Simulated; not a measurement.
# EuSe: how the settings move a calculation

Question: which choices in the input matter for EuSe?

Method: reference: DFT PBE+U, scalar-relativistic, plane waves, PAW, in the unnamed code.

1 further run of the same task is left out (set aside as unsound or not needed). Runs told in other sessions of the task aren't counted.

## Step 1: The system as given

Symmetry: Fm-3m, No. 225, cubic system. Conventional cell: a = 6.199 Å, b = 6.199 Å, c = 6.199 Å, α = 90.00°, β = 90.00°, γ = 90.00°. Eu (site symmetry m-3m) has 6 Se at 3.10 Å in its first shell of neighbours. Se (site symmetry m-3m) has 6 Eu at 3.10 Å in its first shell of neighbours.

As a file:

```cif
data_structure
_symmetry_space_group_name_H-M 'Fm-3m'
_symmetry_Int_Tables_number 225
_cell_length_a 6.1985
_cell_length_b 6.1985
_cell_length_c 6.1985
_cell_angle_alpha 90.000
_cell_angle_beta 90.000
_cell_angle_gamma 90.000
_cell_volume 238.16
loop_
_atom_site_label
_atom_site_type_symbol
_atom_site_symmetry_multiplicity
_atom_site_Wyckoff_symbol
_atom_site_fract_x
_atom_site_fract_y
_atom_site_fract_z
_atom_site_occupancy
Eu1 Eu 4 b 0.50000 0.00000 0.00000 1
Se1 Se 4 a 0.00000 0.00000 0.00000 1
```

## Step 2: The reference run

The input, input.yaml:

```yaml
crystal:
  lattice:
    - [0.0, 3.09926275, 3.09926275]
    - [3.09926275, 0.0, 3.09926275]
    - [3.09926275, 3.09926275, 0.0]
  atoms:
    - { symbol: Eu, position: [0.5, 0.5, 0.5], spin: 7.58 }
    - { symbol: Se, position: [0.0, 0.0, 0.0] }
basis:
  ecutwfc: 420
kpoints:
  mp_grid: { grid: [8, 8, 8] }
hamiltonian:
  xc: pbe
  hubbard: { sites: [{ species: Eu, l: f, u_eff: 6.0 }] }
scf:
  occupations: { method: gaussian, width: 0.02 }
  lower_state_search: "off"
output:
  forces: true
  stress: true
  eigenvalues: true
  populations: true
  hubbard: { sites: [{ species: Eu, l: f }] }
magnetization:
  spin_polarized: true
relax:
  adjacent_minimum: "off"
  f_tol: 0.005
  max_steps: 80
  cell: { stress_tol: 0.05 }
```

The run is started by

```console
dft run input.yaml --threads 8 --pin off --max-ram 14336MiB --backend cpu --events-out ev --progress --plain --runs-dir out
```

Excerpt of the output:

```text
[...]
Basis set: ecut = 420 eV, 1211 PW (Γ), exchange–correlation on 60×60×60 points (8 copies of the dense FFT grid, shifted against one another)
[...]
Magnetic group: BNS 225.116 (UNI 1618), of the structure as read, at distance tolerance 3.9e-5 Å
k-points: 29 of 512
[...]
SCF iter   1: F=—  HF=-14237.535810 eV  |F-HF|=—  |Δ(HF+E_count)|=         —  Δρ=2.54e-1 (↑2.54e-1 ↓1.89e-1)  dr2=2.75e0  dr2_m=2.66e1  M=7.000 μB ∫|m|=7.328 μB  β_m=1.00  ethr=3.10e-3  ⟨swp⟩=6.2  Hψ=5754  notcnv=0
preconditioner: auto → none  [insulator: Δε(μ)=1.207 eV  Ē_g=13.331 eV  σ=0.020 eV  W_gap=1.00  n_scr=14 (ndim 8)  ℏωp=22.1 eV  f_vac=0.000  D(μ)=0.00/eV (n_scr^D=0)  ε∞_Penn≈3.7]
SCF iter   2: F=—  HF=-14231.646897 eV  |F-HF|=—  |Δ(HF+E_count)|=    5.89e0  Δρ=3.59e-2 (↑3.59e-2 ↓2.04e-2)  dr2=2.93e-1  dr2_m=3.82e-1  M=7.000 μB ∫|m|=7.194 μB  β_m=1.00  ethr=3.10e-3  ⟨swp⟩=3.6  Hψ=3725  notcnv=0  defer=91
[...]
relax step   1: F+E_penalty+E_count = -14239.42921444 eV  Δ(F+E_penalty+E_count) = +0.000e0 eV  max|allowed force component| = 1.465e-28 eV/Å  Δτ_max = 0.0000 Å  P = +0.585 GPa  Ω = 59.540 Å³  (12 SCF iters, dr2 threshold 1.00e-7 eV, accepted)
[...]
Basis set: ecut = 420 eV, 1243 PW (Γ), exchange–correlation on 60×60×60 points (8 copies of the dense FFT grid, shifted against one another)
[...]
relax step   2: F+E_penalty+E_count = -14239.43017598 eV  Δ(F+E_penalty+E_count) = -9.615e-4 eV  max|allowed force component| = 2.270e-29 eV/Å  Δτ_max = 0.0000 Å  P = -0.137 GPa  Ω = 60.545 Å³  energy of the carried Pulay correction = -4.078e-4 eV  (6 SCF iter
[...]
relax step   3: F+E_penalty+E_count = -14239.43033948 eV  Δ(F+E_penalty+E_count) = -1.635e-4 eV  max|allowed force component| = 1.315e-29 eV/Å  Δτ_max = 0.0000 Å  P = -0.004 GPa  Ω = 60.351 Å³  energy of the carried Pulay correction = -3.301e-4 eV  (5 SCF iter
[...]
SCF iter   5: F=—  HF=-14239.430670 eV  |F-HF|=—  |Δ(HF+E_count)|=   6.80e-8  Δρ=4.28e-7 (↑1.40e-7 ↓4.28e-7)  dr2=1.28e-10  dr2_m=2.47e-11  M=7.000 μB ∫|m|=7.137 μB  β_m=0.52  ethr=1.41e-12  ⟨swp⟩=2.0  Hψ=2407  notcnv=0
SCF iter   6: F=-14239.430670 eV  HF=-14239.430670 eV  |F-HF|=1.61e-9  |Δ(HF+E_count)|=   1.26e-9  Δρ=2.43e-7 (↑2.38e-7 ↓2.43e-7)  dr2=5.94e-12  dr2_m=1.02e-11  M=7.000 μB ∫|m|=7.137 μB  ethr=1.00e-12  ⟨swp⟩=4.7  Hψ=6797  notcnv=0
[...]
relax step   4: F+E_penalty+E_count = -14239.43066965 eV  Δ(F+E_penalty+E_count) = -3.302e-4 eV  max|allowed force component| = 1.841e-29 eV/Å  Δτ_max = 0.0000 Å  P = -0.003 GPa  Ω = 60.351 Å³  stress off target by 3.34e-3 GPa  SCF on the basis re-selected at 
[...]
SCF converged after 6 iterations
Magnetization: 7.0000 μB (20.0000 up, 13.0000 down)
[...]
Free energy (F): -14239.430670 eV
[...]
E sigma→0 (E₀):  -14239.430670 eV
Fermi energy:    9.445231 eV
[...]
  P = ⅓ Tr σ = -0.0033 GPa (-0.033 kbar)
[...]
--- Relaxed structure (3 steps of the walk, 3 accepted, 1 SCFs on fresh bases) ---
[...]
```

Run time: 3.3 s. Hardware: 8 threads of Intel Xeon Platinum 8488C (Sapphire Rapids), shared host; peak memory 0.59 GiB.

## Step 3: Changed: pseudopotentials.kind paw, pseudopotentials.source jth, ecutwfc left out

The input, input.yaml:

```yaml
crystal:
  lattice:
    - [0.0, 3.1132791363, 3.1132791363]
    - [3.1132791363, 0.0, 3.1132791363]
    - [3.1132791363, 3.1132791363, 0.0]
  atoms:
    - { symbol: Eu, position: [0.5, 0.5, 0.5], spin: 7.58 }
    - { symbol: Se, position: [0.0, 0.0, 0.0] }
kpoints:
  mp_grid: { grid: [8, 8, 8] }
hamiltonian:
  xc: pbe
  hubbard: { sites: [{ species: Eu, l: f, u_eff: 6.0 }] }
  pseudopotentials: { kind: paw, source: jth }
scf:
  occupations: { method: gaussian, width: 0.02 }
  lower_state_search: "off"
output:
  forces: true
  eigenvalues: true
  stress: true
magnetization:
  spin_polarized: true
```

The run is started by

```console
dft run input.yaml --threads 8 --pin off --max-ram 14336MiB --backend cpu --events-out ev --progress --plain --runs-dir out
```

The program printed:

```text
Warning: <dir> the checks of this Eu dataset prove no rule for summing its radial tables, as where they were carried onto another mesh than they were made on, and Gregory's rule is taken, under which a leading mesh point left out moves its sums only by what lay on the interval it spanned. That does not make them correct, and they differ from Quantum ESPRESSO's on this file; a re-export a fraction of a mesh step off can move them. hamiltonian.pseudopotentials.radial_quadrature: simpson_from_first_knot sums it by `pw.x`'s rule; on a PAW file no value gives `pw.x`'s numbers. What more to know: hamiltonian.pseudopotentials.radial_quadrature, in the input reference
Warning: <dir> the checks of this Se dataset prove no rule for summing its radial tables, as where they were carried onto another mesh than they were made on, and Gregory's rule is taken, under which a leading mesh point left out moves its sums only by what lay on the interval it spanned. That does not make them correct, and they differ from Quantum ESPRESSO's on this file; a re-export a fraction of a mesh step off can move them. hamiltonian.pseudopotentials.radial_quadrature: simpson_from_first_knot sums it by `pw.x`'s rule; on a PAW file no value gives `pw.x`'s numbers. What more to know: hamiltonian.pseudopotentials.radial_quadrature, in the input reference
Warning: RAYON_NUM_THREADS=8 ignored (pool sized by the plan → 8); use --threads N
Eu: projections on atomic orbitals take those of the free atom [Kr 4d10] 4f7 5s2 5p6 5d0 6s2, of charge +0.00 (hamiltonian.pseudopotentials.projection_atoms); the dataset's partial waves leave at most 9.4e-4 of an orbital's norm unspanned inside its sphere
Se: projections on atomic orbitals take those of the free atom [Ar 3d10] 4s2 4p4, of charge +0.00 (hamiltonian.pseudopotentials.projection_atoms); the dataset's partial waves leave at most 6.4e-8 of an orbital's norm unspanned inside its sphere
Engine: dft, x86_64-unknown-linux-gnu
Pseudopotentials: kind: paw
Pseudopotential: Eu, paw, valence charge 17, recommended cutoff 690 eV (normal), Eu.paw
Pseudopotential: Se, paw, valence charge 6, recommended cutoff 270 eV (normal), Se.paw
Functional definition: PBE
  parameter kappa = 0.804
  parameter beta = 0.06672455060314922
  exchange = pbe_x(kappa = kappa, mu = beta*pi^2/3)
  correlation = pbe_c(beta = beta)
Crystal: 2 atoms, lattice volume = 60.351 Å³
Basis set: ecut = 690 eV, 2445 PW (Γ), exchange–correlation on 96×96×96 points (8 copies of the dense FFT grid, shifted against one another)
Bands: 20, of which v1, the nominal top of the filled ones, is band 12 counted from 1 (11 counted from 0)
Symmetry: 48 space group operations
Space group: Fm-3m (ITA 225), of the structure as read, at distance tolerance 3.9e-5 Å
Magnetic group: BNS 225.116 (UNI 1618), of the structure as read, at distance tolerance 3.9e-5 Å
k-points: 29 of 512
Non-local potential: Eu, projectors of the file, l = 0: 2, l = 1: 2, l = 2: 2, l = 3: 2
Non-local potential: Se, projectors of the file, l = 0: 2, l = 1: 2
PAW form: soft (Blöchl's): semilocal exchange-correlation on the pseudo side does not see the compensation charge
PAW one-centre angular grid: Eu, 590 points (default); XC on 64 Gauss nodes
PAW one-centre angular grid: Se, 110 points (default); XC on 96 Gauss nodes
Initial density: superposition of atomic densities (chi_scale 0.1, normalization cell)
Starting moments: Σ|m| = 7.58 μB on 1 of 2 sites
Initial wavefunctions: pseudopotential atomic-orbital guess
Functional: x = pbe(κ = 0.804, μ = 0.2195149727645171), c = pbe(β = 0.06672455060314922)
SCF iter   1: F=—  HF=-11320.704591 eV  |F-HF|=—  |Δ(HF+E_count)|=         —  Δρ=7.39e-2 (↑7.39e-2 ↓4.51e-2)  dr2=1.89e0  dr2_m=1.70e0  M=7.000 μB ∫|m|=7.347 μB  β_m=1.00  ethr=3.10e-3  ⟨swp⟩=9.4  Hψ=7594  notcnv=0
preconditioner: auto → none  [insulator: Δε(μ)=1.074 eV  Ē_g=13.155 eV  σ=0.020 eV  W_gap=1.00  n_scr=14 (ndim 8)  ℏωp=21.9 eV  f_vac=0.000  D(μ)=0.00/eV (n_scr^D=0)  ε∞_Penn≈3.8]
SCF iter   2: F=—  HF=-11319.544808 eV  |F-HF|=—  |Δ(HF+E_count)|=    1.16e0  Δρ=2.17e-2 (↑1.53e-2 ↓2.17e-2)  dr2=3.74e-1  dr2_m=4.42e-2  M=7.000 μB ∫|m|=7.209 μB  β_m=1.00  ethr=3.10e-3  ⟨swp⟩=3.7  Hψ=3130  notcnv=0  defer=141
SCF iter   3: F=—  HF=-11320.340576 eV  |F-HF|=—  |Δ(HF+E_count)|=   7.96e-1  Δρ=1.30e-2 (↑1.30e-2 ↓8.88e-3)  dr2=1.41e-1  dr2_m=4.25e-3  M=7.000 μB ∫|m|=7.172 μB  β_m=1.00  ethr=1.62e-3  ⟨swp⟩=4.3  Hψ=3372  notcnv=0  defer=120
SCF iter   4: F=—  HF=-11320.949252 eV  |F-HF|=—  |Δ(HF+E_count)|=   6.09e-1  Δρ=2.99e-3 (↑2.63e-3 ↓2.99e-3)  dr2=1.56e-2  dr2_m=1.72e-3  M=7.000 μB ∫|m|=7.175 μB  β_m=1.00  ethr=6.13e-4  ⟨swp⟩=2.3  Hψ=2418  notcnv=0  defer=120
SCF iter   5: F=—  HF=-11321.289743 eV  |F-HF|=—  |Δ(HF+E_count)|=   3.40e-1  Δρ=6.09e-3 (↑6.09e-3 ↓2.90e-3)  dr2=2.82e-2  dr2_m=7.41e-3  M=7.000 μB ∫|m|=7.156 μB  β_m=0.30  ethr=6.79e-5  ⟨swp⟩=5.1  Hψ=2900  notcnv=0  defer=118
SCF iter   6: F=—  HF=-11321.422857 eV  |F-HF|=—  |Δ(HF+E_count)|=   1.33e-1  Δρ=3.50e-3 (↑6.93e-4 ↓3.50e-3)  dr2=3.73e-3  dr2_m=2.00e-3  M=7.000 μB ∫|m|=7.160 μB  β_m=1.00  ethr=6.79e-5  ⟨swp⟩=3.8  Hψ=2856  notcnv=0  defer=118
SCF iter   7: F=—  HF=-11321.512426 eV  |F-HF|=—  |Δ(HF+E_count)|=   8.96e-2  Δρ=3.47e-3 (↑3.47e-3 ↓1.11e-3)  dr2=8.23e-3  dr2_m=2.16e-3  M=7.000 μB ∫|m|=7.151 μB  β_m=0.30  ethr=1.62e-5  ⟨swp⟩=4.2  Hψ=2544  notcnv=0  defer=117
SCF iter   8: F=—  HF=-11321.544321 eV  |F-HF|=—  |Δ(HF+E_count)|=   3.19e-2  Δρ=1.37e-3 (↑1.37e-3 ↓8.90e-4)  dr2=9.01e-5  dr2_m=7.04e-4  M=7.000 μB ∫|m|=7.152 μB  β_m=1.00  ethr=1.62e-5  ⟨swp⟩=3.1  Hψ=2589  notcnv=0  defer=117
SCF iter   9: F=—  HF=-11321.564549 eV  |F-HF|=—  |Δ(HF+E_count)|=   2.02e-2  Δρ=5.29e-4 (↑3.94e-4 ↓5.29e-4)  dr2=5.06e-5  dr2_m=1.10e-4  M=7.000 μB ∫|m|=7.150 μB  β_m=1.00  ethr=3.92e-7  ⟨swp⟩=3.0  Hψ=2198  notcnv=0  defer=117
SCF iter  10: F=—  HF=-11321.573513 eV  |F-HF|=—  |Δ(HF+E_count)|=   8.96e-3  Δρ=2.27e-4 (↑1.49e-4 ↓2.27e-4)  dr2=1.99e-5  dr2_m=1.63e-5  M=7.000 μB ∫|m|=7.148 μB  β_m=0.30  ethr=2.20e-7  ⟨swp⟩=2.7  Hψ=2043  notcnv=0  defer=117
Mixer restart at iter 10: flushing history
spin-set hold released at iteration 10 (settled: charge residual and site-moment steps within their bounds): the magnetisation degrees of freedom join the quasi-Newton model from the next iteration; the mixer history was flushed
SCF iter  11: F=—  HF=-11321.577497 eV  |F-HF|=—  |Δ(HF+E_count)|=   3.98e-3  Δρ=1.59e-4 (↑1.49e-4 ↓1.59e-4)  dr2=2.57e-6  dr2_m=1.25e-5  M=7.000 μB ∫|m|=7.147 μB  β_m=0.65  ethr=8.63e-8  ⟨swp⟩=2.4  Hψ=2019  notcnv=0  defer=117
SCF iter  12: F=—  HF=-11321.581400 eV  |F-HF|=—  |Δ(HF+E_count)|=   3.90e-3  Δρ=6.44e-5 (↑5.20e-5 ↓6.44e-5)  dr2=1.26e-5  dr2_m=1.67e-7  M=7.000 μB ∫|m|=7.144 μB  β_m=0.59  ethr=1.12e-8  ⟨swp⟩=3.2  Hψ=2858  notcnv=0  defer=117
SCF iter  13: F=—  HF=-11321.581399 eV  |F-HF|=—  |Δ(HF+E_count)|=   1.06e-6  Δρ=1.27e-4 (↑1.27e-4 ↓2.39e-5)  dr2=1.58e-5  dr2_m=1.54e-6  M=7.000 μB ∫|m|=7.144 μB  β_m=0.45  ethr=1.12e-8  ⟨swp⟩=2.8  Hψ=2219  notcnv=0  defer=117
SCF iter  14: F=—  HF=-11321.581394 eV  |F-HF|=—  |Δ(HF+E_count)|=   4.50e-6  Δρ=6.33e-5 (↑6.33e-5 ↓8.42e-6)  dr2=3.53e-6  dr2_m=4.45e-7  M=7.000 μB ∫|m|=7.144 μB  β_m=0.72  ethr=1.12e-8  ⟨swp⟩=2.0  Hψ=1715  notcnv=0  defer=117
SCF iter  15: F=—  HF=-11321.581393 eV  |F-HF|=—  |Δ(HF+E_count)|=   1.13e-6  Δρ=1.53e-5 (↑1.53e-5 ↓3.20e-6)  dr2=1.76e-7  dr2_m=2.59e-8  M=7.000 μB ∫|m|=7.144 μB  β_m=0.61  ethr=1.12e-8  ⟨swp⟩=2.1  Hψ=1545  notcnv=0  defer=117
iter 16 met the thresholds in force, and the SCF goes on: an eigenvalue changes by 0.08 meV, over its tolerance of 0.06 meV (output.eigenvalues, Limitations)
SCF iter  16: F=-11321.581393 eV  HF=-11321.581393 eV  |F-HF|=7.42e-10  |Δ(HF+E_count)|=   5.70e-8  Δρ=1.43e-6 (↑1.43e-6 ↓6.13e-7)  dr2=7.61e-10  dr2_m=5.62e-10  M=7.000 μB ∫|m|=7.144 μB  β_m=0.69  ethr=4.35e-10  ⟨swp⟩=12.3  Hψ=6101  notcnv=0
SCF iter  17: F=-11321.581393 eV  HF=-11321.581393 eV  |F-HF|=8.91e-11  |Δ(HF+E_count)|=  2.07e-10  Δρ=3.26e-7 (↑3.26e-7 ↓3.13e-7)  dr2=2.24e-11  dr2_m=4.97e-11  M=7.000 μB ∫|m|=7.144 μB  ethr=3.31e-12  ⟨swp⟩=1.5  Hψ=3079  notcnv=0
SCF 1 converged in 17 iterations: F = -11321.581393 eV  dr2 = 2.24e-11
SCF converged after 17 iterations
an eigenvalue changed by more than its tolerance at an iteration that met the thresholds in force, so the SCF went on 1 time: the last check found none over its tolerance
Magnetization: 7.0000 μB (15.0000 up, 8.0000 down)
Absolute magnetization: 7.1434 μB (∫|ρ↑−ρ↓|, with the PAW one-centre terms)
Spin contamination: 0.0101 ħ² per cell (⟨S²⟩ above its minimum at these occupations)
Per-site moments (μB) at R_I (Å): [(6.872099445143451, 1.28422764372375), (-0.06905537617359823, 1.28422764372375)]
Free energy (F): -11321.581393 eV
Harris-Foulkes:  -11321.581393 eV  (|F-HF|=8.91e-11)
Internal energy: -11321.581393 eV  (E = F + TS)
E sigma→0 (E₀):  -11321.581393 eV
Fermi energy:    8.968120 eV
--- Per-component energies (eV) ---
  E_band       = -30.009300
  E_kinetic    = 396.924476
  E_local      = -1559.232808  (includes V_loc(G=0)·N_el)
  E_nonlocal   = -152.718722
  E_hartree    = 773.117802
  E_xc         = -324.675403
  E_vxc        = -296.496737  (∫ρ·V_xc dr)
  E_hubbard    = 0.127318  (on-site DFT+U / exact-exchange correction)
  E_vhub       = -20.687301  (the Hubbard potential's part of the band-sum identity)
  E_paw        = -8475.077799  (= ΣΔE_a)
  E_vpaw       = 55.966357  (= ΣTr[D̂ρ^β])
  E_aug_tail   = -0.000005  (compensation charges beyond the density's cutoff)
  E_ewald      = -1980.046253
  E_smearing   = -0.000000  (= −TS)
  E_closure    = 0.000000  (closes the sum)
  Σ components = -11321.581393   (vs F -11321.581393, Δ=0.00e0)
--- Forces (eV/Å), atoms counted from 1 ---
  atom   1  Eu     0.00000000    -0.00000000    -0.00000000
  atom   2  Se    -0.00000000     0.00000000    -0.00000000
  max |Σ_I F_I| component: 6.40e-29 eV/Å
--- Stress (GPa, compression-positive) ---
       -0.206162       0.000000       0.000000
       -0.000000      -0.206162      -0.000000
        0.000000       0.000000      -0.206162
  P = ⅓ Tr σ = -0.2062 GPa (-2.062 kbar)
--- Band table (eV; the first three rows and the last of 58) ---
  k-point 0 ↑: bands = ["-31.3997", "-10.2820", "-10.2820", "-10.2820", "-3.6921", "6.7475", "6.7475", "6.7475", "7.4976", "7.6781", "7.6781", "7.6781", "8.6966", "8.6966", "8.6966", "10.3181", "10.9526", "10.9526", "10.9526", "11.7222"]
  k-point 1 ↑: bands = ["-31.3987", "-10.3166", "-10.2843", "-10.2843", "-3.6007", "6.4322", "6.7054", "6.7054", "7.5090", "7.6567", "7.6567", "7.6788", "8.2261", "8.4058", "8.4058", "10.8114", "11.2116", "11.2116", "11.4477", "12.2699"]
  k-point 2 ↑: bands = ["-31.3961", "-10.3976", "-10.2898", "-10.2898", "-3.3766", "5.6808", "6.5798", "6.5798", "7.5316", "7.6091", "7.6091", "7.6805", "7.8439", "7.9673", "7.9673", "11.1732", "11.8559", "11.8559", "12.8465", "13.5231"]
  k-point 28 ↓: bands = ["-28.3035", "-8.1238", "-8.1238", "-8.1033", "-3.2112", "6.1983", "6.4696", "6.4696", "12.2374", "12.2374", "13.7216", "14.3307", "15.3089", "17.5117", "17.7140", "17.7247", "17.7247", "18.1964", "18.1964", "18.2858"]
Occupation matrices written to <dir>
```

Run time: 2 s. Hardware: 8 threads of Intel Xeon Platinum 8488C (Sapphire Rapids), shared host; peak memory 0.69 GiB.

After a change of potentials the difference of the totals has no physical meaning; the gap on the mesh goes from 0.86 to 0.54 eV. The cutoff changed too.

## Step 4: Comparison

```
                                                                        run     ending   energy change  pressure (GPa)  gap (eV)  abs. moment (μB)  force (eV/Å)  cycles   time
                                                                  reference  converged               -             0.0      0.86              7.13          0.00       -  3.3 s
1: pseudopotentials.kind paw, pseudopotentials.source jth, ecutwfc left out  converged  not comparable            -0.2      0.54              7.14          0.00      17    2 s
```

Times don't compare one to one where runs were asked for different outputs or read a saved state (see the inputs); cycles may leave out searches for a lower state.

What this shows: After a change of potentials the difference of the totals has no physical meaning; the gap on the mesh goes from 0.86 to 0.54 eV. The cutoff changed too. The gap of the reference lacks spin-orbit coupling, though the cell holds Eu.
